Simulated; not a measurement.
Theory: DFT PBE, scalar-relativistic, plane waves, PAW. Cutoff 420 eV, Γ-centred meshes of about 0.25 Å⁻¹ or finer for metals and 0.3 Å⁻¹ for insulators (2π included), Gaussian smearing. No spin polarisation.

All energies are static (0 K, no zero-point motion).

Two relaxed structures of Rb2Ge:

A.

```
CELL_PARAMETERS angstrom
4.36806 0.00000 0.00000
-2.18403 3.78285 0.00000
0.00000 0.00000 19.72088
ATOMIC_POSITIONS crystal
Rb 0.33333 0.66667 0.88791
Rb 0.66667 0.33333 0.65674
Rb 0.33333 0.66667 0.34326
Rb 0.66667 0.33333 0.11209
Ge 0.33333 0.66667 0.52343
Ge 0.66667 0.33333 0.47657
```

B.

```
CELL_PARAMETERS angstrom
5.41372 3.12561 4.18897
-5.41372 3.12561 4.18897
0.00000 -6.25123 4.18897
ATOMIC_POSITIONS crystal
Rb 0.00492 0.56310 0.00492
Rb 0.00492 0.00492 0.56310
Rb 0.56310 0.00492 0.00492
Rb 0.51044 0.51044 0.51044
Ge 0.22625 0.22625 0.22625
Ge 0.04605 0.04605 0.04605
```

Question: Which would you expect to be lower, and how large is the difference?

Answer: A is lower, by 18 meV/atom. A has space group P-3m1 (No. 164), 54.3 Å³/atom and no gap on its mesh; B has space group R3m (No. 160), 70.9 Å³/atom and no gap. Counting Ge atoms around Rb (those within 1.25 times the shortest such distance or 1.15 times the sum of covalent radii; the shortest distance is added where it is long for a bond; a slash parts the counts of unlike sites), A has Rb 1 from 7.2 Å/4 and B has Rb 1/3. B holds Ge–Ge pairs (shortest 2.26 Å); in A the shortest Ge–Ge distance is 2.69 Å, near bonding range too. The denser one is the lower, and pressure would at first widen the difference. Even the lower one lies +0.05 eV/atom against the reference forms of the elements (uncorrected), so neither is stable at this level. In A, Rb on its first site has 6 Rb at 4.37 Å and 6 Rb at 5.09–5.21 Å; Rb on its second site has 4 Ge at 3.55–3.64 Å, 6 Rb at 4.37 Å and 3 Rb at 5.21 Å; around Ge lie 3 Ge at 2.69 Å and 4 Rb at 3.55–3.64 Å. In B, Rb on a site of symmetry m is surrounded by 2 Ge at 3.52–3.64 Å, 1 Ge at 3.94 Å and 2 Rb at 4.78 Å; Rb on a site of symmetry 3m is surrounded by 1 Ge at 3.57 Å; Ge on its first site is surrounded by 1 Ge at 2.26 Å and 4 Rb at 3.52–3.57 Å; 1 more site not described. Both come from trial cells of a structure search, whose lowest cell (P2_1/m, 52.2 Å³/atom) lies 89 meV/atom below the lower of the two.

For metals, differences of a few meV/atom aren't resolved. The zero gap of R3m may come from the functional, which often closes small gaps, or the cell may be a true semimetal. Cells relaxed within their symmetry can be saddle points. Some structure types and database cells were kept out of the candidates from the start, so a known form may be missing.

Cost: 3 of the runs behind this (PBE cell relaxation; inputs of 6 atoms) needed 47 s to 4.3 min of wall time each, on 1 to 4 threads of Intel Xeon Platinum 8375C (Ice Lake). Launch command of the longest: `dft run input.yaml --threads 1 --pin off --max-ram 2560MiB --backend cpu --events-out ev --progress --plain --runs-dir out`. The hosts were shared, so the times are rough. The program was a development build.
